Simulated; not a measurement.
Level of theory: DFT PBE, scalar-relativistic, plane waves, PAW. Cutoff 420 eV, Γ-centred meshes of about 0.25 Å⁻¹ or finer for metals and 0.3 Å⁻¹ for insulators (2π included), Gaussian smearing. No spin polarisation.

Temperature and zero-point effects are left out.

Two relaxed structures of ZnIn₂Te₄:

A.

```
CELL_PARAMETERS angstrom
2.13455 1.23238 13.06980
-2.13455 1.23238 13.06980
0.00000 -2.46477 13.06980
ATOMIC_POSITIONS crystal
Zn 0.00000 0.00000 0.00000
In 0.57539 0.57539 0.57539
In 0.42461 0.42461 0.42461
Te 0.86906 0.86906 0.86906
Te 0.70659 0.70659 0.70659
Te 0.29341 0.29341 0.29341
Te 0.13095 0.13095 0.13095
```

B.

```
CELL_PARAMETERS angstrom
6.29515 0.00000 0.00000
0.00000 6.29515 0.00000
0.00000 0.00000 6.21787
ATOMIC_POSITIONS crystal
Zn 0.00000 0.00000 0.00000
In 0.00000 0.50000 0.50000
In 0.50000 0.00000 0.50000
Te 0.26381 0.26381 0.21470
Te 0.26381 0.73619 0.78530
Te 0.73619 0.73619 0.21470
Te 0.73619 0.26381 0.78530
```

**Question.** Which would you expect to be lower, and how large is the difference?

**Answer.** B is lower, by 159 meV/atom. A has space group R-3m (No. 166), 29.5 Å³/atom and no gap on its mesh; B has space group P-42m (No. 111), 35.2 Å³/atom and a gap of 0.68 eV. Counting Te atoms around In and Zn (those within 1.25 times the shortest such distance or 1.15 times the sum of covalent radii; a plus sign parts nearer from farther groups), A has Zn 6, In 3+3 and B has Zn 4, In 4. Both come from trial cells of a structure search.

Weakly bound directions are ill-defined at this level, which has no dispersion term (R-3m), and this can change margins and order among such cells. These runs have no spin–orbit coupling, which can matter for Te. Kohn–Sham gaps at this level usually fall short of measured ones. The missing spin–orbit coupling can work the other way here. With atoms moved at random, B came back. A had no clear such test and can be a saddle point.

Timing: of two of the runs behind this (PBE cell relaxation; inputs of 7 atoms), the shorter needed 2.5 min of wall time and the longer 11 min, on one thread of Intel Xeon 6975P-C (Granite Rapids). Launch command: `dft run input.yaml --threads 1 --pin off --max-ram 2560MiB --backend cpu --events-out ev --progress --plain --runs-dir out`. The hosts were shared, so the times are rough. The program was a development build.
